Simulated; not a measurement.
Method: DFT PBE, scalar-relativistic, plane waves, PAW. Settings: cutoff 420 eV, Γ-centred meshes spaced at most about 0.3 Å⁻¹, and about 0.25 Å⁻¹ or finer for metals (2π included), Gaussian smearing. Collinear spin in cells that started with moments and kept them past the coarse steps, no spin elsewhere.

These are static total energies at zero pressure. All come from trial cells, and lower structures may exist.

Question: Order these relaxed structures of RuPt3 by energy, lowest first, with the energy over the lowest of them.
A.

Space group Pm-3n (No. 223). a = 5.025 Å, b = 5.025 Å, c = 5.025 Å, α = 90.00°, β = 90.00°, γ = 90.00°
```csv
atom,site,symmetry,x,y,z
Ru,2a,m-3.,0.0000,0.0000,0.0000
Pt,6c,-4m.2,0.2500,0.0000,0.5000
```

B.

Space group Im-3m (No. 229). a = 5.226 Å, b = 5.226 Å, c = 5.226 Å, α = 90.00°, β = 90.00°, γ = 90.00°
```tsv
atom	site	symmetry	x	y	z
Ru	2a	m-3m	0.0000	0.0000	0.0000
Pt	6b	4/mm.m	0.5000	0.0000	0.0000
```

C.

Space group P6_3/mcm (No. 193). a = 5.226 Å, b = 5.226 Å, c = 5.343 Å, α = 90.00°, β = 90.00°, γ = 120.00°
```json
{"atom": "Ru", "site": "2b", "symmetry": "-3.m", "x": "0.0000", "y": "0.0000", "z": "0.5000"}
{"atom": "Pt", "site": "6g", "symmetry": "m2m", "x": "0.0000", "y": "0.4559", "z": "0.2500"}
```

D.

Space group Pm-3m (No. 221). a = 3.929 Å, b = 3.929 Å, c = 3.929 Å, α = 90.00°, β = 90.00°, γ = 90.00°
| atom | site | symmetry | x | y | z |
| --- | --- | --- | --- | --- | --- |
| Ru | 1a | m-3m | 0.0000 | 0.0000 | 0.0000 |
| Pt | 3c | 4/mm.m | 0.0000 | 0.5000 | 0.5000 |

Answer: D (0 meV/atom), C (150 meV/atom), A (234 meV/atom), B (625 meV/atom). Forms: D Cu3Au (L1_2) type, Pm-3m, moments up to 0.0 μB; C P6_3/mcm, no spin; A A15 type, Pm-3n, moments up to 1.4 μB; B Im-3m, moments up to 1.4 μB. Counting all near atoms (those within 1.25 times the shortest distance at each site; a plus sign parts nearer from farther groups): D has Ru 12, Pt 12; C has Ru 8+6, Pt 8+2; A has Ru 12, Pt 2+12; B has Ru 6, Pt 6. Even the lowest lies +0.07 eV/atom against the elements.

These runs have no spin–orbit coupling, which can matter for Pt. The magnetic state reached may not be the lowest. Cells relaxed within their symmetry can be saddle points. Some candidate types were left out of the draw beforehand, so a known form may be missing.

Time and hardware: 4 of the runs behind this (PBE cell relaxation; inputs of 4 to 8 atoms) needed 62 s to 2.4 min of wall time each, on one thread of Intel Xeon 6975P-C (Granite Rapids). Launch command: `dft run input.yaml --threads 1 --pin off --max-ram 2560MiB --backend cpu --events-out ev --progress --plain --runs-dir out`. The hosts were shared, so the times are rough. The program was a development build.
